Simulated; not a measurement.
Level of theory: DFT PBE, scalar-relativistic, plane waves, PAW. All cells share a 420 eV cutoff and Γ-centred k meshes spaced about 0.3 Å⁻¹ or finer (0.25 for metals, 2π included). No spin polarisation.

All energies are static (0 K, no zero-point motion).

Compare these two cells of Be3Te, each relaxed at this level.

A.

```xyz
12
Lattice="3.9067 0.0000 0.0000 -1.9534 3.3833 0.0000 0.0000 0.0000 13.8421" Properties=species:S:1:pos:R:3 pbc="T T T"
Be    0.0000    0.0000    0.0812
Be    0.6345    1.0952   11.9479
Be    2.6410    0.0019   11.9479
Be    2.5846    2.2862   11.9479
Be   -0.6380    3.3787   10.1612
Be    1.2917    2.2465   10.1612
Be   -0.6537    1.1415   10.1612
Be    1.9534    1.1278    6.8055
Be    0.0000    2.2556    3.5132
Te    0.0000    0.0000    7.6968
Te    0.0000    2.2556    1.0663
Te    1.9534    1.1278    4.3728
```

B.

```xyz
8
Lattice="4.1078 0.0000 0.0000 -2.0539 3.5575 0.0000 0.0000 0.0000 7.9673" Properties=species:S:1:pos:R:3 pbc="T T T"
Be    2.0539    0.0000    0.0000
Be   -1.0270    1.7787    0.0000
Be    1.0270    1.7787    0.0000
Be    0.0000    0.0000    3.9837
Be    0.0000    0.0000    6.9965
Be    0.0000    0.0000    0.9708
Te    0.0000    2.3716    2.5679
Te    2.0539    1.1858    5.3994
```

**Question.** Which is lower in energy, and by how much?

**Answer.** A is lower, by 242 meV/atom. A has space group P3 (No. 143), 15.2 Å³/atom and no gap on its mesh; B has space group P-3m1 (No. 164), 14.6 Å³/atom and no gap. Counting Be atoms around Te (those within 1.25 times the shortest such distance or 1.15 times the sum of covalent radii, 1.27 where that leaves under three; a plus sign parts nearer from farther groups; the shortest distance is added where it exceeds 1.18 times the sum of covalent radii; a slash parts the counts of unlike sites), A has Te 4/3+3 and B has Te 9 from 2.8 Å. The lower one is the more open, so pressure narrows the difference. In A, around Be on a site of symmetry 3 lie 3 Be at 2.35 Å and 3 Te at 2.46 Å; Be on a site of symmetry 1 is surrounded by 10 Be at 2.19–2.35 Å; around Te on its first site lie 3 Be at 2.43 Å and 3 Be at 2.79 Å; 5 more sites not described. In B, around Be on a site of symmetry 2/m lie 4 Be at 2.05 Å, 4 Be at 2.27 Å and 2 Te at 2.83 Å; Be on a site of symmetry -3m is surrounded by 6 Te at 2.76 Å and 2 Be at 3.01 Å; around Te lie 9 Be at 2.76–2.86 Å; 1 more site not described. Both come from trial cells of a structure search.

Spin–orbit coupling, which can matter for Te, is left out. The zero gap of P3 may come from the functional, which often closes small gaps, or the cell may be a true semimetal. With atoms moved at random, A came back. B had no clear such test and can be a saddle point.

Cost: of two of the runs behind this (PBE cell relaxation; inputs of 8 to 12 atoms), the shorter needed 71 s of wall time and the longer 5.2 min, on one thread of Arm Neoverse V2. Launch command: `dft run input.yaml --threads 1 --pin off --max-ram 2560MiB --backend cpu --events-out ev --progress --plain --runs-dir out`. The hosts were shared with other jobs. The program was a development build.
